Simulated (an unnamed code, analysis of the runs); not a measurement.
# A homologous series of junctions, from 1,4-phenylene with direct metal-carbon ends, between Au (111) faces with adatoms, part 2 of 3

Aim: the decay constant of the conductance with molecular length.

unnamed code; DFT PBE, plane waves, PAW; relaxation of a junction, electrodes held but for their tips (the session's first sound run).

So far. Step 2 (Relaxation of the scattering region, 84 atoms, units 1): The largest force component on a free atom ends at 0.019 eV/Å, under the limit of 0.05. The apex atoms end 6.89 Å apart, and their nearest bridge atoms lie at 2.03 Å (Au–C) and 2.03 Å (Au–C).

### Step 3. The open system, 84 atoms, units 1

This step: DFT PBE, plane waves, PAW; transmission of a junction between electrodes (unnamed code).

The cell is now read as a scatterer between two semi-infinite leads, named by two sites one period apart. The scattering states in its self-consistent potential are matched to the leads' states at each energy. A mesh across the current samples the surface zone of the faces.

The input, input.yaml:

```yaml
crystal:
  lattice:
    - [8.8246926292, 0.0, 0.0]
    - [4.4123463146, 7.6424079975, 0.0]
    - [0.0, 0.0, 28.1609966707]
  atoms:
    - { symbol: Au, position: [0.722222222, 0.722222222, -1.4e-09] }
    - { symbol: Au, position: [0.722222222, 0.055555556, -1.4e-09] }
    - { symbol: Au, position: [0.722222222, 0.388888889, -1.4e-09] }
    - { symbol: Au, position: [0.055555556, 0.722222222, -1.4e-09] }
    - { symbol: Au, position: [0.0555555555, 0.055555556, -1.4e-09] }
    - { symbol: Au, position: [0.0555555555, 0.388888889, -1.4e-09] }
    - { symbol: Au, position: [0.388888889, 0.722222222, -1.4e-09] }
    - { symbol: Au, position: [0.3888888885, 0.055555556, -1.4e-09] }
    - { symbol: Au, position: [0.388888889, 0.388888889, -1.4e-09] }
    - { symbol: Au, position: [0.8333333335, 0.833333333, 0.0852873606] }
    - { symbol: Au, position: [0.833333333, 0.166666667, 0.0852873606] }
    - { symbol: Au, position: [0.833333333, 0.5, 0.0852873606] }
    - { symbol: Au, position: [0.166666667, 0.833333333, 0.0852873606] }
    - { symbol: Au, position: [0.1666666665, 0.166666667, 0.0852873606] }
    - { symbol: Au, position: [0.166666667, 0.5, 0.0852873606] }
    - { symbol: Au, position: [0.5, 0.833333333, 0.0852873606] }
    - { symbol: Au, position: [0.5, 0.166666667, 0.0852873606] }
    - { symbol: Au, position: [0.5, 0.5, 0.0852873606] }
    - { symbol: Au, position: [0.9444444445, 0.944444444, 0.1705747226] }
    - { symbol: Au, position: [0.944444444, 0.277777778, 0.1705747226] }
    - { symbol: Au, position: [0.9444444445, 0.611111111, 0.1705747226] }
    - { symbol: Au, position: [0.277777778, 0.944444444, 0.1705747226] }
    - { symbol: Au, position: [0.277777778, 0.277777778, 0.1705747226] }
    - { symbol: Au, position: [0.277777778, 0.611111111, 0.1705747226] }
    - { symbol: Au, position: [0.6111111115, 0.944444444, 0.1705747226] }
    - { symbol: Au, position: [0.611111111, 0.277777778, 0.1705747226] }
    - { symbol: Au, position: [0.611111111, 0.611111111, 0.1705747226] }
    - { symbol: Au, position: [0.0555555555, 0.055555556, 0.2558620846] }
    - { symbol: Au, position: [0.0555555555, 0.388888889, 0.2558620846] }
    - { symbol: Au, position: [0.055555556, 0.722222222, 0.2558620846] }
    - { symbol: Au, position: [0.3888888885, 0.055555556, 0.2558620846] }
    - { symbol: Au, position: [0.388888889, 0.388888889, 0.2558620846] }
    - { symbol: Au, position: [0.388888889, 0.722222222, 0.2558620846] }
    - { symbol: Au, position: [0.722222222, 0.055555556, 0.2558620846] }
    - { symbol: Au, position: [0.722222222, 0.388888889, 0.2558620846] }
    - { symbol: Au, position: [0.722222222, 0.722222222, 0.2558620846] }
    - { symbol: Au, position: [0.4987623217, 0.5024753566, 0.3350987918] }
    - { symbol: C, position: [0.4998318646, 0.5003362707, 0.4072921553] }
    - { symbol: C, position: [0.3629950483, 0.5001951609, 0.4324484754] }
    - { symbol: C, position: [0.3631902093, 0.4998048391, 0.4822641597] }
    - { symbol: C, position: [0.5001681354, 0.4996637293, 0.5074204799] }
    - { symbol: C, position: [0.6370049517, 0.4998048391, 0.4822641597] }
    - { symbol: C, position: [0.6368097907, 0.5001951609, 0.4324484754] }
    - { symbol: H, position: [0.2543720136, 0.5004044048, 0.4138908577] }
    - { symbol: H, position: [0.2547764184, 0.4995955952, 0.5008217774] }
    - { symbol: H, position: [0.7456279864, 0.4995955952, 0.5008217774] }
    - { symbol: H, position: [0.7452235816, 0.5004044048, 0.4138908577] }
    - { symbol: Au, position: [0.5012376783, 0.4975246434, 0.5796138433] }
    - { symbol: Au, position: [0.277777778, 0.277777778, 0.6588505506] }
    - { symbol: Au, position: [0.277777778, 0.611111111, 0.6588505506] }
    - { symbol: Au, position: [0.277777778, 0.944444444, 0.6588505506] }
    - { symbol: Au, position: [0.611111111, 0.277777778, 0.6588505506] }
    - { symbol: Au, position: [0.611111111, 0.611111111, 0.6588505506] }
    - { symbol: Au, position: [0.6111111115, 0.944444444, 0.6588505506] }
    - { symbol: Au, position: [0.944444444, 0.277777778, 0.6588505506] }
    - { symbol: Au, position: [0.9444444445, 0.611111111, 0.6588505506] }
    - { symbol: Au, position: [0.9444444445, 0.944444444, 0.6588505506] }
    - { symbol: Au, position: [0.388888889, 0.388888889, 0.7441379126] }
    - { symbol: Au, position: [0.388888889, 0.722222222, 0.7441379126] }
    - { symbol: Au, position: [0.3888888885, 0.055555556, 0.7441379126] }
    - { symbol: Au, position: [0.722222222, 0.388888889, 0.7441379126] }
    - { symbol: Au, position: [0.722222222, 0.722222222, 0.7441379126] }
    - { symbol: Au, position: [0.722222222, 0.055555556, 0.7441379126] }
    - { symbol: Au, position: [0.0555555555, 0.388888889, 0.7441379126] }
    - { symbol: Au, position: [0.055555556, 0.722222222, 0.7441379126] }
    - { symbol: Au, position: [0.0555555555, 0.055555556, 0.7441379126] }
    - { symbol: Au, position: [0.5, 0.5, 0.8294252746] }
    - { symbol: Au, position: [0.5, 0.833333333, 0.8294252746] }
    - { symbol: Au, position: [0.5, 0.166666667, 0.8294252746] }
    - { symbol: Au, position: [0.833333333, 0.5, 0.8294252746] }
    - { symbol: Au, position: [0.8333333335, 0.833333333, 0.8294252746] }
    - { symbol: Au, position: [0.833333333, 0.166666667, 0.8294252746] }
    - { symbol: Au, position: [0.166666667, 0.5, 0.8294252746] }
    - { symbol: Au, position: [0.166666667, 0.833333333, 0.8294252746] }
    - { symbol: Au, position: [0.1666666665, 0.166666667, 0.8294252746] }
    - { symbol: Au, position: [0.611111111, 0.611111111, 0.9147126366] }
    - { symbol: Au, position: [0.6111111115, 0.944444444, 0.9147126366] }
    - { symbol: Au, position: [0.611111111, 0.277777778, 0.9147126366] }
    - { symbol: Au, position: [0.9444444445, 0.611111111, 0.9147126366] }
    - { symbol: Au, position: [0.9444444445, 0.944444444, 0.9147126366] }
    - { symbol: Au, position: [0.944444444, 0.277777778, 0.9147126366] }
    - { symbol: Au, position: [0.277777778, 0.611111111, 0.9147126366] }
    - { symbol: Au, position: [0.277777778, 0.944444444, 0.9147126366] }
    - { symbol: Au, position: [0.277777778, 0.277777778, 0.9147126366] }
kpoints:
  mp_grid: { grid: [4, 4, 1] }
scf:
  occupations: { method: fermi_dirac, width: 0.1 }
hamiltonian:
  xc: pbe
output:
  transmission: { leads: [[75, 0]], e_range: [-0.7, 0.7], de: 0.035, kmesh: [4, 4] }
  dos: { projected: true, e_range: [-5, 4] }
  write_potential: true
  write_density: true
  volumetric_format: npy
```

Launch:

```console
$ dft run input.yaml --threads 16 --pin off --max-ram 61440MiB --backend cuda --events-out ev --progress --plain --runs-dir out --max-vram 78GiB
```

Numbers of over 12 decimals in the logs are rounded to 6 here.

Log:

```text
[...]
Crystal: 84 atoms, lattice volume = 1899.231 Å³
Basis set: ecut = 420 eV, 37169 PW (Γ)
Bands: 861, of which v1, the nominal top of the filled ones, is band 717 counted from 1 (716 counted from 0)
Symmetry: 4 space group operations
[...]
k-points: 7 of 16
[...]
SCF iter   1: F=—  HF=-974611.885811 eV  |F-HF|=—  |Δ(HF+E_count)|=         —  Δρ=4.37e-3  dr2=1.76e1  ethr=1.77e-3  ⟨swp⟩=5.1  Hψ=21207  notcnv=0  defer=701
[...]
SCF iter   9: F=-974611.422347 eV  HF=-974611.422347 eV  |F-HF|=2.77e-8  |Δ(HF+E_count)|=   6.89e-8  Δρ=1.23e-6  dr2=5.39e-8  ethr=6.97e-12  ⟨swp⟩=14.4  Hψ=30330  notcnv=0
SCF 1 converged in 9 iterations: F = -974611.422347 eV  dr2 = 5.39e-8
[...]
transmission: 35 of 308 steps passed
transmission: 65 of 308 steps passed
[...]
transmission: 308 of 308 steps passed
[...]
SCF converged after 9 iterations
[...]
--- Transmission ---
  basis      : 595 plane waves across, 44 finite elements along
  points     : 7, standing for a mesh of 4 x 4
  on the GPU : 6 of these points; the CPU solved the others: they were too small for the GPU, or it had no memory for them, could not solve them or had refused or failed an earlier call
  filling    : by the input's occupations and mesh, since the crystals that have channels conduct as metals do. If one of these is a semiconductor, that mesh has misplaced its level
  energies   : 41 from -0.700000 to 0.700000 eV about the Fermi level, 0.035000 eV apart; the leads are filled to 0.000000 eV, and channels, transmission and decay are at 0.000000 eV
  crystal 0  : Au9, at the sites [75, 0], period 2.4018 Å, over 19.21 Å; its Hamiltonian steps by up to 20.2 meV
    offset         : up to 0.0000 Å between an atom of the period and one for which it stands
    filled         : 1.5 meV over the level at which it is neutral
    channels       : 7.687500e0 a spin
    conductance    : 8.8310e14 S/m² at 300 K; may be off by some 0.0 % by where its bands' edges are placed, 11.3 % from the k-mesh, 0.0 % from the distance to neutral
  junction   : crystal 0 to crystal 0, -0.50 to 25.26 Å
    transmission   : 1.484698e-1 a spin
    conductance    : 1.7327e13 S/m² at 300 K (1.6751e13 on every other point, 1.7272e13 on every other energy)
    error estimate : 0.3 % from the energy spacing and 0.3 % from band edges of the leads and from resonances (wavevectors taken as independent; lower de), 10.4 % from the k-mesh, 9.5 % from the steps of its leads' Hamiltonians or their offsets (lay more layers), 0.3 % from the distance to neutral
    resistance     : 5.6580e-2 Ω µm² beyond half of each lead's own
```

Run time: 5.3 min. Hardware: 1 × NVIDIA GB200 with 16 threads of Arm Neoverse V2, shared host; peak memory 16 GiB.

This step gave:

- energy at zero smearing: -974610.9329 eV
- transmission at the energy nearest the Fermi level, one spin: 0.1485
- step of the lead's Hamiltonian: 20.2 meV
- conductance of the junction: 0.1508 G₀
- conductance of the bulk lead, a 3×3 cell, mean over the mesh: 7.687 G₀
- channels of the bulk lead, one spin, mean over the mesh: 7.688

Transmission, one spin against energy, zero at the Fermi level:

| energy (eV) | transmission, one spin |
| --- | --- |
| -0.700 | 0.749 |
| -0.665 | 0.672 |
| -0.630 | 0.607 |
| -0.595 | 0.551 |
| -0.560 | 0.502 |
| -0.525 | 0.459 |
| -0.490 | 0.420 |
| -0.420 | 0.356 |
| -0.385 | 0.329 |
| -0.350 | 0.303 |
| -0.315 | 0.282 |
| -0.280 | 0.262 |
| -0.245 | 0.244 |
| -0.210 | 0.227 |
| -0.175 | 0.212 |
| -0.140 | 0.198 |
| -0.105 | 0.184 |
| -0.070 | 0.185 |
| -0.035 | 0.159 |
| 0.000 | 0.148 |
| 0.035 | 0.138 |
| 0.070 | 0.131 |
| 0.105 | 0.153 |
| 0.140 | 0.126 |
| 0.175 | 0.105 |
| 0.210 | 0.0873 |
| 0.245 | 0.0821 |
| 0.280 | 0.0784 |
| 0.315 | 0.0758 |
| 0.350 | 0.0769 |
| 0.385 | 0.0887 |
| 0.420 | 0.231 |
| 0.490 | 0.158 |
| 0.525 | 0.0530 |
| 0.560 | 0.0425 |
| 0.595 | 0.0401 |
| 0.630 | 0.0384 |
| 0.665 | 0.0367 |
| 0.700 | 0.0355 |

Table of open channels of the lead, one spin by energy, zero at the Fermi level:

```csv
energy (eV),"open channels of the lead, one spin"
-0.700,5.69
-0.665,5.81
-0.630,5.81
-0.595,5.81
-0.560,5.81
-0.525,5.81
-0.490,5.81
-0.420,6.56
-0.385,6.56
-0.350,6.56
-0.315,7.31
-0.280,7.69
-0.245,7.69
-0.210,7.69
-0.175,7.69
-0.140,7.69
-0.105,7.69
-0.070,7.69
-0.035,7.69
0.000,7.69
0.035,7.69
0.070,7.69
0.105,7.69
0.140,7.69
0.175,7.69
0.210,7.31
0.245,7.31
0.280,7.31
0.315,7.31
0.350,7.31
0.385,7.31
0.420,7.31
0.490,7.31
0.525,7.31
0.560,7.31
0.595,7.31
0.630,7.31
0.665,7.31
0.700,7.31
```

The planar mean of the electrostatic potential energy, less the Fermi level oscillates, so the rows of the table below give means over windows of 2.35 Å about each position, cut where the curve ends. Its maxima inside the range that stand out by 2 % of the span (Å: eV): 1.3: 0.636, 3.7: 0.856, 6.0: 0.969, 8.7: 3.25, 10.7: 4.82, 12.8: 4.24, 15.3: 4.79, 19.8: 0.911, 22.1: 0.935, 24.5: 0.844, 27.0: 0.905. Its minima: 2.3: -16.1, 4.8: -16.2, 7.2: -16.0, 9.4: 2.83, 11.9: 2.22, 13.9: 2.23, 18.6: -15.9, 20.8: -15.9, 23.5: -15.9, 25.8: -16.2.

Planar mean of the electrostatic potential energy, less the Fermi level against z; means over each step:

```
z (Å)  planar mean of the electrostatic potential energy, less the Fermi level (eV)
 1.18                                                                         -7.66
 3.53                                                                         -7.67
 5.88                                                                         -7.63
 8.23                                                                         -3.45
10.58                                                                          3.76
12.93                                                                          2.95
15.28                                                                          3.78
17.63                                                                         -4.12
19.98                                                                         -7.67
22.33                                                                         -7.66
24.68                                                                         -7.66
27.03                                                                         -6.98
```

By hand: the program gives 1.7327 × 10^13 S/m² over the cell's cross-section of 67.44 Å² = 6.744 × 10^-19 m², so one cell conducts 1.169 × 10^-5 S. Divided by G0 = 2e²/h = 7.748 × 10^-5 S this is 0.151 G0, a resistance of 85.6 kΩ.

The conductance is 0.151 G₀. The value hangs on where a semilocal functional puts the molecule's levels, which is known only roughly. The lead's Hamiltonian steps by 20.2 meV, which the program lets pass, though it counts in the error estimate. The largest term of the program's error estimate is 10 %, from the k-mesh.

### Step 4. Landauer integrals, 84 atoms

This step: Landauer integrals over the computed T(E), interpolated linearly between its energies (analysis of the runs above).

Conductance and thermopower are moments of T(E) over the thermal window; sliding the window along E stands for a gate that leaves T(E) rigid.

This step gave:

- conductance at 300 K, interpolated from T(E): 0.1517 G₀
- thermopower at 300 K: 13.98 μV/K
- Lorenz number over L0: 1.038

T(E) held rigid; rough near sharp steps of T(E). The conductance at 300 K by shift of the leads' level:

```csv
shift of the leads' level (eV),conductance at 300 K (G₀)
-0.350,0.306
-0.300,0.275
-0.250,0.248
-0.200,0.224
-0.150,0.203
-0.100,0.186
-0.050,0.169
0.000,0.152
0.050,0.141
0.100,0.136
0.150,0.119
0.200,0.0978
0.250,0.0850
0.300,0.0819
0.350,0.0948
```

T(E) held rigid; rough near sharp steps of T(E). Thermopower at 300 K against shift of the leads' level:

```csv
shift of the leads' level (eV),thermopower at 300 K (μV/K)
-0.350,16.2
-0.300,15.5
-0.250,15.1
-0.200,14.6
-0.150,13.6
-0.100,13.0
-0.050,15.5
0.000,14.0
0.050,8.14
0.100,11.0
0.150,24.2
0.200,25.3
0.250,13.0
0.300,-7.30
0.350,-37.8
```

The two levels move by half the bias each and T(E) is held rigid. The current from the zero-bias T(E) by bias:

| bias (V) | current from the zero-bias T(E) (μA) |
| --- | --- |
| 0.000 | 0 |
| 0.100 | 1.18 |
| 0.200 | 2.41 |
| 0.300 | 3.66 |
| 0.400 | 4.91 |
| 0.500 | 6.17 |
| 0.600 | 7.50 |
| 0.700 | 8.96 |
| 0.800 | 10.7 |

By hand, Mott's formula: S = −(π²k²T/3e) d ln T/dE, and π²k²T/3e = 7.33 μV/K × eV at 300 K. The computed T is 0.185 at -0.070 eV and 0.131 at +0.070 eV, so d ln T/dE ≈ -2.46 per eV and S ≈ 18.0 μV/K, against 14.0 from the integrals. The two differ since ln T is not straight over the thermal window.

The thermopower is 14.0 μV/K. The Lorenz ratio is 1.04, where the Wiedemann-Franz law gives 1. These values rest on a semilocal level alignment and on the mesh across the current. Moving the level by up to 0.1 eV either way gives 8.1 to 15 μV/K.

### Step 5. Relaxing the junction, 94 atoms, units 2

This step: DFT PBE, plane waves, PAW; relaxation of a junction, electrodes held but for their tips (unnamed code).

System of this step: 4,4'-biphenylene with direct metal-carbon ends, between Au (111) faces with adatoms. The cell holds 94 atoms: 74 Au, 12 C and 8 H. Its edges and angles: a = 8.825 Å, b = 8.825 Å, c = 32.483 Å, α = 90.0°, β = 90.0°, γ = 60.0°. Electrodes: Au (111) 3x3 face with an adatom; the apex atoms were set 11.204 Å apart; the free molecule is c1ccc(-c2ccccc2)cc1. Regions: lower lead, 37 atoms (37 Au); bridge, 20 atoms (12 C and 8 H); upper lead, 37 atoms (37 Au). The structure is stacked along c, and the current runs across the ab planes.

The bridge and the electrodes' tips relax, while 72 atoms stay at the lead's spacing, so that the ends still repeat as a lead.

The input, input.yaml:

```yaml
crystal:
  lattice:
    - [8.8246926292, 0.0, 0.0]
    - [4.4123463146, 7.6424079975, 0.0]
    - [0.0, 0.0, 32.4832824497]
  atoms:
    - { symbol: Au, position: [0.722222222, 0.722222222, 0.0] }
    - { symbol: Au, position: [0.722222222, 0.055555556, 0.0] }
    - { symbol: Au, position: [0.722222222, 0.388888889, 0.0] }
    - { symbol: Au, position: [0.055555556, 0.722222222, 0.0] }
    - { symbol: Au, position: [0.055555556, 0.055555556, 0.0] }
    - { symbol: Au, position: [0.055555556, 0.388888889, 0.0] }
    - { symbol: Au, position: [0.388888889, 0.722222222, 0.0] }
    - { symbol: Au, position: [0.388888889, 0.055555556, 0.0] }
    - { symbol: Au, position: [0.388888889, 0.388888889, 0.0] }
    - { symbol: Au, position: [0.833333333, 0.833333333, 0.073938868] }
    - { symbol: Au, position: [0.833333333, 0.166666667, 0.073938868] }
    - { symbol: Au, position: [0.833333333, 0.5, 0.073938868] }
    - { symbol: Au, position: [0.166666667, 0.833333333, 0.073938868] }
    - { symbol: Au, position: [0.166666667, 0.166666667, 0.073938868] }
    - { symbol: Au, position: [0.166666667, 0.5, 0.073938868] }
    - { symbol: Au, position: [0.5, 0.833333333, 0.073938868] }
    - { symbol: Au, position: [0.5, 0.166666667, 0.073938868] }
    - { symbol: Au, position: [0.5, 0.5, 0.073938868] }
    - { symbol: Au, position: [0.944444444, 0.944444444, 0.147877735] }
    - { symbol: Au, position: [0.944444444, 0.277777778, 0.147877735] }
    - { symbol: Au, position: [0.944444444, 0.611111111, 0.147877735] }
    - { symbol: Au, position: [0.277777778, 0.944444444, 0.147877735] }
    - { symbol: Au, position: [0.277777778, 0.277777778, 0.147877735] }
    - { symbol: Au, position: [0.277777778, 0.611111111, 0.147877735] }
    - { symbol: Au, position: [0.611111111, 0.944444444, 0.147877735] }
    - { symbol: Au, position: [0.611111111, 0.277777778, 0.147877735] }
    - { symbol: Au, position: [0.611111111, 0.611111111, 0.147877735] }
    - { symbol: Au, position: [0.055555556, 0.055555556, 0.221816603] }
    - { symbol: Au, position: [0.055555556, 0.388888889, 0.221816603] }
    - { symbol: Au, position: [0.055555556, 0.722222222, 0.221816603] }
[... 58 atom lines left out ...]
    - { symbol: Au, position: [0.944444444, 0.611111111, 0.926061132] }
    - { symbol: Au, position: [0.944444444, 0.944444444, 0.926061132] }
    - { symbol: Au, position: [0.944444444, 0.277777778, 0.926061132] }
    - { symbol: Au, position: [0.277777778, 0.611111111, 0.926061132] }
    - { symbol: Au, position: [0.277777778, 0.944444444, 0.926061132] }
    - { symbol: Au, position: [0.277777778, 0.277777778, 0.926061132] }
kpoints:
  mp_grid: { grid: [2, 2, 1] }
scf:
  occupations: { method: fermi_dirac, width: 0.1 }
hamiltonian:
  xc: pbe
relax:
  constraints:
    - { sites: [0, 1, 2, 3, 4, 5, 6, 7, 8, 9, 10, 11, 12, 13, 14, 15, 16, 17, 18, 19, 20, 21, 22, 23, 24, 25, 26, 27, 28, 29, 30, 31, 32, 33, 34, 35, 58, 59, 60, 61, 62, 63, 64, 65, 66, 67, 68, 69, 70, 71, 72, 73, 74, 75, 76, 77, 78, 79, 80, 81, 82, 83, 84, 85, 86, 87, 88, 89, 90, 91, 92, 93] }
  f_tol: 0.05
  max_steps: 35
```

Log:

```text
[...]
SCF 1 converged in 8 iterations: F = -976178.206045 eV  dr2 = 8.57e-6
[...]
SCF 2 converged in 5 iterations: F = -976178.232482 eV  dr2 = 1.19e-5
[...]
SCF 3 converged in 6 iterations: F = -976178.248611 eV  dr2 = 2.36e-6
[...]
SCF 4 converged in 5 iterations: F = -976178.257201 eV  dr2 = 8.36e-7
[...]
SCF 5 converged in 6 iterations: F = -976178.263620 eV  dr2 = 2.44e-7
[...]
- { symbol: Au, position: [0.277778, 0.277778, 0.704245] }
    - { symbol: Au, position: [0.277778, 0.611111, 0.704245] }
    - { symbol: Au, position: [0.277778, 0.944444, 0.704245] }
    - { symbol: Au, position: [0.611111, 0.277778, 0.704245] }
    - { symbol: Au, position: [0.611111, 0.611111, 0.704245] }
    - { symbol: Au, position: [0.611111, 0.944444, 0.704245] }
[...]
- { symbol: Au, position: [0.944444, 0.277778, 0.926061] }
    - { symbol: Au, position: [0.277778, 0.611111, 0.926061] }
    - { symbol: Au, position: [0.277778, 0.944444, 0.926061] }
    - { symbol: Au, position: [0.277778, 0.277778, 0.926061] }
[key lines of the parts left out:]
SCF converged after 6 iterations
```

The job ended after 9.4 s (1 × NVIDIA GB200 with 16 threads; peak memory 1.8 GiB; 26 s of CPU time).

The steps of the relaxation:

```csv
step,energy less that of the first step (eV),largest force component (eV/Å)
1,0.0000,0.5980
2,-0.0264,0.2704
3,-0.0426,0.1792
4,-0.0512,0.1233
5,-0.0576,0.0573
6,-0.0581,0.0393
```

The atoms that moved most (Å):

```
atom      dx      dy      dz  length
 H55   0.138  -0.323  -0.009   0.352
 H50   0.138   0.323   0.009   0.352
 H53  -0.158  -0.312   0.013   0.350
 H56  -0.158   0.312  -0.013   0.350
 H57  -0.142   0.317  -0.001   0.348
 H52  -0.142  -0.317   0.001   0.348
 H51   0.124   0.320  -0.003   0.344
 H54   0.124  -0.320   0.003   0.344
```

The largest force component on a free atom ends at 0.039 eV/Å, under the limit of 0.05. The apex atoms end 11.21 Å apart, and their nearest bridge atoms lie at 2.03 Å (Au–C) and 2.03 Å (Au–C).

[end of part 2 of 3]

[Logs are printed without paths, hosts, clocks, repeated set-up lines and the standing remarks that a program may print on its own settings, such as how far it seeks lower states.]

[Hosts, paths, dates, database ids (printed as entryN), source tags and the programs' standing remarks are cut or masked in the printed files.]
